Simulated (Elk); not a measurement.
## A metal with nuclear charge 30.00 (Zn)

Elk 11.2.3 (with local patches), all-electron APW+lo, PBE, scalar-relativistic bands, R·Kmax = 7.5, lmax = 8, energies extrapolated to zero smearing, Fermi–Dirac smearing of 0.054 eV, spheres of 2.42 bohr, meshes bcc 17×17×17, fcc 17×17×17, hcp 16×16×9; all structures at 15.15 Å³/atom, hcp at c/a = 1.62. For eight real non-magnetic metals such differences agreed with a second LAPW code within 2 meV/atom on the same meshes, but the meshes themselves leave up to 10 meV/atom. N(EF) comes from the interpolated density of states. The volume was set, not relaxed.

```csv
structure,"E − E(bcc, no spin) (meV/atom)","N(EF), interpolated DOS (states/eV/atom)"
bcc,0.0,0.30
fcc,-63.3,0.32
hcp,?,?
```

Q: Fill in "E − E(bcc, no spin) (meV/atom)" for the row "hcp".

A: -64.8.

Q: What belongs in the row "hcp", column "N(EF), interpolated DOS (states/eV/atom)"?

A: 0.24.

Cost: 3 timed runs behind this took 25 to 67 s of wall time each, on one thread of Arm Neoverse N1. Launch command: `OMP_NUM_THREADS=1 elk`. The hosts were shared with other jobs, which can slow a run.
